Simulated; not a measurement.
K2S (antifluorite), relaxed with r2SCAN in a plane-wave code. The symmetry is Fm-3m (No. 225, cubic); conventional cell a = 7.406 Å, 33.84 Å³ an atom. S is surrounded by 8 K at 3.21 Å; K is surrounded by 4 S at 3.21 Å.

The axes x, y and z are those of this cell:
```
S K
1.0
     0.00000    3.70276    3.70276
     3.70276    0.00000    3.70276
     3.70276    3.70276    0.00000
S K
1 2
Direct
  0.00000 0.00000 0.00000
  0.25000 0.25000 0.25000
  0.75000 0.75000 0.75000
```

Unstrained: With PBE the valence top lies at X and the conduction bottom at Γ, 2.381 eV higher; the smallest vertical gap, at Γ, is 2.577 eV. With r2SCAN the valence top lies at X and the conduction bottom at Γ, 2.754 eV higher; the smallest vertical gap, at Γ, is 2.951 eV. With HSE06 the valence top lies at X and the conduction bottom at Γ, 3.309 eV higher; the smallest vertical gap, at Γ, is 3.496 eV. Meshes: PBE 6×6×6, r2SCAN 6×6×6, HSE06 4×4×4. Strains are changes of length per length. After each strain the atoms were relaxed again with r2SCAN within the symmetry that the strain leaves, so tilts or polar shifts that break it weren't tested; points keep the names that they have in the unstrained zone. (Simulation; spin polarisation is off.)

(1) One strain changed the r2SCAN stress by xx +0.98, yy +0.98, zz +0.55 GPa (compression positive) and the gap by +0.081 eV (PBE), +0.079 eV (r2SCAN), +0.091 eV (HSE06). Which kind of strain was it, and roughly how large?

(2) Apply isotropic -1.57 % on every length. How far does the gap move, against the unstrained cell?

(3) Apply uniaxial -2.64 % along z, other directions held. How far does the gap move, against the unstrained cell?

Answers

(1) Biaxial -1.89 % in x and y, z held. The pattern of the stress gives the kind; the size needs the stiffness, so it is an estimate.

(2) PBE: the gap goes from 2.381 to 2.503 eV (+0.122 eV). r2SCAN: the gap goes from 2.754 to 2.873 eV (+0.119 eV). HSE06: the gap goes from 3.309 to 3.445 eV (+0.136 eV). The r2SCAN energy rises by 5.1 meV an atom.

(3) PBE: the gap goes from 2.381 to 2.430 eV (+0.049 eV). r2SCAN: the gap goes from 2.754 to 2.803 eV (+0.049 eV). HSE06: the gap goes from 3.309 to 3.365 eV (+0.056 eV). The r2SCAN energy rises by 2.7 meV an atom.

The meshes of the hybrids are coarse, so their gaps aren't converged to the digits shown.

Wall times with 3 atoms in the input: PBE single point (4 runs), 0.74 to 1.3 s each; r2SCAN single point (4 runs), 1.7 to 3.2 s each; HSE06 single point (4 runs), 18 to 40 s each. They ran on 2 to 4 threads (processor not recorded). Launch command of the longest: `dft run input.yaml --threads 2 --pin off --max-ram 2211MiB --backend cpu --events-out ev --progress --plain --runs-dir out`. The times give a sense of scale, and aren't a controlled comparison. The program was a development build.
